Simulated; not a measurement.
The elements of this relaxed trial crystal are hidden behind letters.

```
lattice vectors (Å)
   3.1513    0.0000    0.0000
  -1.5756    2.7291    0.0000
   0.0000    0.0000   10.1617
fractional positions
X 0.6667 0.3333 0.0022
X 0.6667 0.3333 0.4947
X 0.0000 0.0000 0.2487
Z 0.0000 0.0000 0.7494
Q 0.6667 0.3333 0.1904
Q 0.6667 0.3333 0.6829
Q 0.0000 0.0000 0.4367
Q 0.0000 0.0000 0.9450
```

All numbers below come from an electronic-structure code, DFT PBE, scalar-relativistic, plane waves, PAW. Settings of the last relaxation (8-atom cell): 420 eV, 12×12×4 k points, Gaussian smearing of 0.02 eV, no spin polarisation.

```
Space group                                : P3m1 (No. 156)
Conventional cell                          : a = 3.151 Å, c = 10.162 Å
Volume per atom                            : 10.92 Å³
Density                                    : 3.93 g/cm³
Energy over the elements                   : −1.131 eV/atom
Gap on the 12×12×4 mesh of the 8-atom cell : 3.17 eV
```

Energies are uncorrected and count from the elements' standard states at the same level.

**Question.** X is a p-block element of period 3, Z is a p-block element of period 4 and Q is a p-block element of period 2. Which elements are they?

**Answer.** X = Al, Z = Ga, Q = N, so the formula is Al3GaN4. Density times volume gives a mean mass of 3.93 × 10.92/1.6605 = 25.8 u per atom, and this set has 25.8 u. Al on its first site is surrounded by 4 N at 1.91 Å; Ga is surrounded by 4 N at 1.94–1.99 Å; N on its first site has 4 Al at 1.91 Å; 5 more sites not described. Other sets within the hints have nearly the same mass, so mass alone doesn't settle it; this one was computed.

Kohn–Sham gaps at this level usually fall short of measured ones. Symmetry constrained the relaxation, so the result can be a saddle point.

Wall times with 8 atoms in the input, where recorded: PBE single point, 0.93 s; PBE cell relaxation, 9.6 s. They ran on 4 threads of Arm Neoverse V2. Launch command: `dft run input.yaml --threads 4 --pin off --max-ram 8192MiB --backend cpu --events-out ev --progress --plain --runs-dir out`. This isn't a like-for-like benchmark. The hosts were shared with other jobs. The program was a development build.
